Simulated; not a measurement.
Method: DFT PBE, scalar-relativistic, plane waves, PAW. All cells share a 420 eV cutoff and Γ-centred k meshes spaced about 0.3 Å⁻¹ or finer (0.25 for metals, 2π included). No spin polarisation.

All energies are static (0 K, no zero-point motion).

Compare these two cells of Zr₃TiB₄, each relaxed at this level.

1.

```xyz
8
Lattice="-2.4129 2.4129 4.8122 2.4129 -2.4129 4.8122 2.4129 2.4129 -4.8122" Properties=species:S:1:pos:R:3 pbc="T T T"
Zr    0.0000    0.0000    4.8122
Zr    2.4129    0.0000    2.4061
Zr    0.0000    2.4129    2.4061
Ti    0.0000    0.0000    0.0000
B     0.0000    0.0000    7.3105
B     0.0000    0.0000    2.3138
B     2.4129    0.0000    0.0000
B     0.0000    2.4129    0.0000
```

2.

```xyz
8
Lattice="4.3992 0.0000 0.0000 0.0000 4.3992 0.0000 0.0000 0.0000 5.9430" Properties=species:S:1:pos:R:3 pbc="T T T"
Zr    0.0000    0.0000    4.5415
Zr    2.1996    2.1996    2.9715
Zr    0.0000    0.0000    1.4016
Ti    2.1996    2.1996    0.0000
B     0.0000    2.1996    1.7981
B     2.1996    0.0000    5.9222
B     0.0000    2.1996    0.0208
B     2.1996    0.0000    4.1450
```

**Question.** Which form is favoured at zero pressure, and by what margin per atom?

**Answer.** Cell 1 is lower, by 177 meV/atom. Cell 1 has space group I4/mmm (No. 139), 14.0 Å³/atom and no gap on its mesh; cell 2 has space group P-4m2 (No. 115), 14.4 Å³/atom and no gap. Counting B atoms around Ti and Zr (those within 1.25 times the shortest such distance or 1.15 times the sum of covalent radii, 1.27 where that leaves under three; a plus sign parts nearer from farther groups; a slash parts the counts of unlike sites), cell 1 has Zr 6, Ti 6 and cell 2 has Zr 4/2+4, Ti 4. Cell 2 holds B–B pairs (shortest 1.78 Å); in cell 1 the shortest B–B distance is 3.34 Å. In cell 1, around Zr on a site of symmetry 4/mmm lie 6 B at 2.41–2.50 Å, 8 Zr at 3.41 Å and 4 Ti at 3.41 Å; Ti has 6 B at 2.31–2.41 Å and 12 Zr at 3.41 Å; B on a site of symmetry 4mm is surrounded by 1 Ti at 2.31 Å and 5 Zr at 2.41–2.50 Å; 2 more sites not described. In cell 2, Zr on a site of symmetry 2mm is surrounded by 2 B at 2.24 Å, 4 B at 2.60–2.62 Å, 1 Zr at 2.80 Å, 1 Zr at 3.14 Å and 4 Ti at 3.41 Å; Ti is surrounded by 4 B at 2.20 Å, 4 B at 2.84 Å, 2 Zr at 2.97 Å and 8 Zr at 3.41 Å; B on its first site has 1 B at 1.78 Å, 2 Zr at 2.24 Å and 2 Zr at 2.49 Å; 2 more sites not described. Both come from trial cells of a structure search.

The zero gap of P-4m2 may come from the functional, which often closes small gaps, or the cell may be a true semimetal. Trial moments fell under 0.15 μB along the way in I4/mmm and P-4m2; another start might hold them. With atoms moved at random, cell 1 came back. Cell 2 had no clear such test and can be a saddle point.

Wall-clock times with 8 atoms in the input, where recorded: PBE single point (2 runs), 15 to 18 s each; PBE cell relaxation (2 runs), 50 to 76 s each. They ran on one thread of Intel Xeon 6975P-C (Granite Rapids). Launch command: `dft run input.yaml --threads 1 --pin off --max-ram 2560MiB --backend cpu --events-out ev --progress --plain --runs-dir out`. The times give a sense of scale, and aren't a controlled comparison. The hosts were shared, so the times are rough. The program was a development build.
